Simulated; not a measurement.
Computed with DFT PBE, scalar-relativistic, plane waves, PAW. All cells share a 420 eV cutoff and Γ-centred k meshes spaced about 0.3 Å⁻¹ or finer (0.25 for metals, 2π included). No spin polarisation.

This relaxed AlMoW3 cell comes from a structure search over trial cells.

```
Al Mo W
1.0
     2.24057    1.29359    4.54535
    -2.24057    1.29359    4.54535
     0.00000   -2.58719    4.54535
Al Mo W
1 1 3
Direct
  0.00063 0.00063 0.00063
  0.40229 0.40229 0.40229
  0.20744 0.20744 0.20744
  0.59668 0.59668 0.59668
  0.79295 0.79295 0.79295
```

Problem. Is this structure dynamically stable?

Solution. As far as tested, yes. The phonons at Γ show no imaginary mode. (Phonon run: 12×12×12 k mesh, Gaussian smearing of 0.10 eV.) After random moves of the atoms it relaxes back. Other q points weren't tested. The optical modes at Γ run from 152 to 314 cm⁻¹. Al has 3 Mo at 2.75 Å, 5 W at 2.76–2.83 Å and 6 W at 3.10–3.11 Å; Mo is surrounded by 5 W at 2.65–2.70 Å, 3 Al at 2.75 Å and 6 W at 3.20–3.21 Å; W on its first site is surrounded by 1 Mo at 2.66 Å, 6 W at 2.70–2.81 Å, 1 Al at 2.82 Å, 3 Al at 3.11 Å and 3 Mo at 3.20 Å; W on its second site is surrounded by 1 Mo at 2.65 Å, 4 W at 2.68–2.70 Å, 3 Al at 2.76 Å, 3 W at 3.19 Å and 3 Mo at 3.21 Å; 1 more site not described.

Spin–orbit coupling, which can matter for W, is left out. Phonons of metals hang on the k mesh and the smearing.

Wall-clock times, where recorded: PBE cell relaxation (5 atoms), 5.2 min on one thread; PBE phonon run, 11 min on 3 threads. They ran on Intel Xeon Platinum 8259CL (Skylake/Cascade Lake). Launch command of the longer: `dft run input.yaml --threads 3 --pin off --max-ram 7680MiB --backend cpu --events-out ev --progress --plain --runs-dir out`. Each time covers all that its run computed. The hosts were shared, so the times are rough. The program was a development build.
